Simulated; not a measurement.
The calculation used DFT PBE, scalar-relativistic, plane waves, PAW. All cells share a 420 eV cutoff and Γ-centred k meshes spaced at most about 0.3 Å⁻¹ (about 0.25 or finer for metals, 2π included). No spin polarisation in the final relaxations.

Temperature and zero-point effects are left out.

Two forms of ZrTi3N4 were relaxed alike.

A.

```
CELL_PARAMETERS angstrom
3.00769 0.00000 0.00000
-1.50385 2.60474 0.00000
0.00000 0.00000 10.44917
ATOMIC_POSITIONS crystal
Zr 0.66667 0.33333 0.50000
Ti 0.33333 0.66667 0.75690
Ti 0.33333 0.66667 0.24310
Ti 0.66667 0.33333 0.00000
N 0.00000 0.00000 0.63558
N 0.00000 0.00000 0.12158
N 0.00000 0.00000 0.87842
N 0.00000 0.00000 0.36442
```

B.

```
CELL_PARAMETERS angstrom
3.08478 0.00000 0.00000
0.00000 3.08478 0.00000
0.00000 0.00000 8.68925
ATOMIC_POSITIONS crystal
Zr 0.50000 0.50000 0.00000
Ti 0.00000 0.00000 0.73739
Ti 0.00000 0.00000 0.26261
Ti 0.50000 0.50000 0.50000
N 0.00000 0.00000 0.00000
N 0.50000 0.50000 0.25830
N 0.00000 0.00000 0.50000
N 0.50000 0.50000 0.74170
```

Question: Which would you expect to be lower, and how large is the difference?

Answer: B is lower, by 89 meV/atom. A has space group P-6m2 (No. 187), 10.2 Å³/atom and no gap on its mesh; B has Zr and Ti ordered on rock salt sites, space group P4/mmm (No. 123), 10.3 Å³/atom and no gap. Counting N atoms around Ti and Zr (those within 1.25 times the shortest such distance or 1.15 times the sum of covalent radii), A and B both have Zr 6, Ti 6. Both come from invented guesses.

With atoms moved at random, P4/mmm came back. Other cells relaxed within their symmetry can be saddle points.

Timing: of two of the runs behind this (PBE cell relaxation; inputs of 8 atoms), the shorter needed 84 s of wall time and the longer 2.1 min, on one thread of Intel Xeon Platinum 8259CL (Skylake/Cascade Lake). Launch command: `dft run input.yaml --threads 1 --pin off --max-ram 2560MiB --backend cpu --events-out ev --progress --plain --runs-dir out`. The hosts were shared, and the program was a development build.
